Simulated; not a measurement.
Level of theory: DFT PBE, scalar-relativistic, plane waves, PAW. All cells share a 420 eV cutoff and Γ-centred k meshes spaced about 0.3 Å⁻¹ or finer (0.25 for metals, 2π included). No spin polarisation.

All energies are static (0 K, no zero-point motion).

Two relaxed structures of HfNb3O3:

A. Space group Pm-3m (No. 221), cubic, a = 4.432 Å. Around Hf lie 6 O at 2.22 Å and 12 Nb at 3.13 Å; Nb is surrounded by 4 O at 2.22 Å, 4 Hf at 3.13 Å and 8 Nb at 3.13 Å; O has 2 Hf at 2.22 Å and 4 Nb at 2.22 Å.

B. Space group P-6m2 (No. 187), hexagonal, a = 6.160 Å, c = 2.870 Å. Hf is surrounded by 3 O at 2.08 Å, 2 Hf at 2.87 Å and 12 Nb at 3.40 Å; around Nb lie 4 O at 2.25 Å, 4 Nb at 2.86–2.87 Å, 2 Nb at 3.30 Å and 4 Hf at 3.40 Å; O is surrounded by 1 Hf at 2.08 Å and 4 Nb at 2.25 Å.

**Question.** Which form is favoured at zero pressure, and by what margin per atom?

**Answer.** A is lower, by 10 meV/atom. A has space group Pm-3m (No. 221), 12.4 Å³/atom and no gap on its mesh; B has space group P-6m2 (No. 187), 13.5 Å³/atom and no gap. Counting O atoms around Hf and Nb (those within 1.25 times the shortest such distance or 1.15 times the sum of covalent radii), A has Hf 6, Nb 4 and B has Hf 3, Nb 4. The denser one is the lower, and pressure would at first widen the difference. Both come from trial cells of a structure search.

For metals, differences of a few meV/atom aren't resolved. Spin–orbit coupling, which can matter for Hf, is left out. In Pm-3m, P-6m2 an odd number of electrons in the primitive cell allows no gap without spin; a larger cell or a magnetic state could open one. A magnetic state wasn't ruled out in cells without spin, among them P-6m2. Cells relaxed within their symmetry can be saddle points.

Time and hardware: of two of the runs behind this (PBE cell relaxation; inputs of 7 atoms), the shorter needed 19 s of wall time and the longer 4.3 min, on one thread of Intel Xeon at 2.7 GHz. Launch command: `dft run input.yaml --threads 1 --pin off --max-ram 2560MiB --backend cpu --events-out ev --progress --plain --runs-dir out`. The hosts were shared with other jobs. The program was a development build.
